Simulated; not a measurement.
Level of theory: DFT PBE, scalar-relativistic, plane waves, PAW. All cells share a 420 eV cutoff and Γ-centred k meshes spaced about 0.3 Å⁻¹ or finer (0.25 for metals, 2π included). No spin polarisation in the final relaxations.

These are static total energies at zero pressure. All come from trial cells, and lower structures may exist.

Task: Order these relaxed structures of Li₂AlO₂ by energy, lowest first, with the energy over the lowest of them.
A. Space group Immm (No. 71), orthorhombic, a = 2.752 Å, b = 4.057 Å, c = 9.046 Å. Li is surrounded by 4 O at 2.01–2.09 Å; Al has 4 O at 1.88 Å; O is surrounded by 2 Al at 1.88 Å and 4 Li at 2.01–2.09 Å.
B. Space group P-3m1 (No. 164), trigonal, a = 2.834 Å, c = 7.471 Å. Around Li lie 3 O at 2.14 Å; around Al lie 6 O at 1.93 Å; O has 3 Al at 1.93 Å and 3 Li at 2.14 Å.

Result: B (0 meV/atom), A (137 meV/atom). Forms: B P-3m1; A Immm. Counting O atoms around Al and Li (those within 1.25 times the shortest such distance or 1.15 times the sum of covalent radii): B has Li 3, Al 6; A has Li 4, Al 4.

In P-3m1, Immm an odd number of electrons in the primitive cell allows no gap without spin; a larger cell or a magnetic state could open one. A magnetic state wasn't ruled out in cells without spin, among them Immm. With atoms moved at random, P-3m1 came back. Without a clear test, and held by symmetry: Immm. Some structure types and database cells were kept out of the candidates from the start, so a known form may be missing.

Time and hardware: 4 of the runs behind this (PBE cell relaxation; inputs of 5 atoms) took 31 s to 5.9 min of wall time each, on one thread of Intel Xeon at 2.5 GHz (Skylake/Cascade Lake). Launch command: `dft run input.yaml --threads 1 --pin off --max-ram 2560MiB --backend cpu --events-out ev --progress --plain --runs-dir out`. The hosts were shared, and the program was a development build.
